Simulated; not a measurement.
## Gd2SeO2: Li interstitial

Computed with a plane-wave PAW code (scalar-relativistic, PAW set soft_2): PBEsol+U (Gd 6 eV), collinear spin, 420 eV cutoff, k-mesh 2×2×2.

The relaxed host crystal (Kohn–Sham gap 1.80 eV):

```xyz
5
Lattice="3.8639 0.0000 0.0000 -1.9320 3.3462 0.0000 0.0000 0.0000 6.8297" Properties=species:S:1:pos:R:3 pbc="T T T"
Gd    0.0000    2.2308    1.9743
Gd    1.9320    1.1154    4.8553
O     0.0000    2.2308    4.2749
O     1.9320    1.1154    2.5548
Se    0.0000    0.0000    0.0000
```

Supercell of 20 atoms, rows of the matrix [[0,0,1],[-2,-2,0],[2,0,0]] times the cell vectors; Li interstitial at (0.000, 0.000, 0.500) in fractions of the cell above. Atoms are relaxed at the host's cell, from a start shaken by 0.05 Å near the defect.

Distances from the added Li (Å), by shell of the perfect crystal:

```csv
shell,perfect crystal,"relaxed, charge 0"
6 O,2.39,2.29 (2.28 to 2.29)
6 Gd,2.66,2.73
```

```
charge  moment of the cell (μB)  moment on Li (μB)  gap of the cell on the mesh (eV)                                carriers
     0                    57.00               0.01                              0.00  in a band of the host or near its edge
```

On this mesh the host's own supercell has a gap of 2.17 eV.

Problem. What do these numbers say about the valence and the carriers?

Solution. At charge 0 a carrier lies in a band of the host or at its edge (levels aligned by the semicore states), so it isn't shown to be bound to the defect (semilocal functionals spread carriers too far and can miss a bound one), and no level is taken from that state.

No formation energy is given, since the neutral cell holds a carrier in a band.

Relaxed cell at charge 0:

```
Gd2SeO2 Li_i charge 0
1.0
     0.0000    0.0000    6.8297
    -3.8639   -6.6925    0.0000
     7.7278    0.0000    0.0000
Gd O Se Li
8 8 4 1
Direct
  0.2838 0.1683 0.8282
  0.2831 0.1671 0.3426
  0.2829 0.6538 0.8294
  0.2929 0.6641 0.3326
  0.7189 0.3387 0.1705
  0.7092 0.3290 0.6676
  0.7185 0.8246 0.1719
  0.7191 0.8259 0.6575
  0.6260 0.1550 0.8413
  0.6262 0.1562 0.3171
  0.6260 0.6801 0.8406
  0.6245 0.6620 0.3344
  0.3761 0.3128 0.1595
  0.3776 0.3309 0.6657
  0.3762 0.8381 0.1584
  0.3760 0.8370 0.6835
  0.0010 0.4964 0.0001
  0.0011 0.4965 0.4999
  0.0010 0.9965 0.0001
  0.0011 0.9965 0.5001
  0.5007 0.9955 0.9997
```

Caveats: bands were filled unevenly over the k points at some point of the run; open f or d shells may hold a state above the lowest; semilocal functionals make gaps too small, which shifts levels too; small supercell, so energies and levels can be off by tenths of an eV; one random start near the defect, so other minima are possible.

The numbers fit Li⁺ and an electron given up to the host. Parallel half-filled 4f shells on Gd³⁺ account for all but one Bohr magneton of the cell's 57.00 μB, and Li carries almost no moment, so the remainder is probably the donated electron, aligned with the 4f spins. The lowest conduction states of such an oxychalcogenide are expected to have largely Gd 5d character, and intra-atomic 4f–5d exchange favours this parallel alignment.

The relaxation follows the electrostatics of a small cation: the oxygen shell contracts from 2.39 Å to about 2.29 Å, while the Gd shell moves out from 2.66 Å to 2.73 Å. The Li–O contacts nevertheless remain long for six-coordinate Li⁺, which suggests a loosely fitting site where attraction to oxygen competes with repulsion from nearby Gd³⁺ and the stiffness of the Gd–O network. The spin polarization of the carrier belongs to the ferromagnetic alignment computed here and doesn't establish the magnetic ground state or carry over to the paramagnetic phase.

Time and hardware: 5 of the runs behind this (inputs of 5 to 21 atoms) needed 4.2 to 63 s of wall time each (median 9.3 s), on 8 threads of Intel Xeon 6975P-C (Granite Rapids). Of these: PBEsol+U single point (20 atoms), 8 s; PBEsol+U cell relaxation (2 runs, 5 atoms), 9.3 to 12 s each; PBEsol+U relaxation (21 atoms), 63 s. Launch command: `dft run input.yaml --threads 8 --pin off --max-ram 14336MiB --backend cpu --events-out ev --progress --plain --runs-dir out`. This isn't a like-for-like benchmark. The machines were shared with other jobs. The program was a development build.
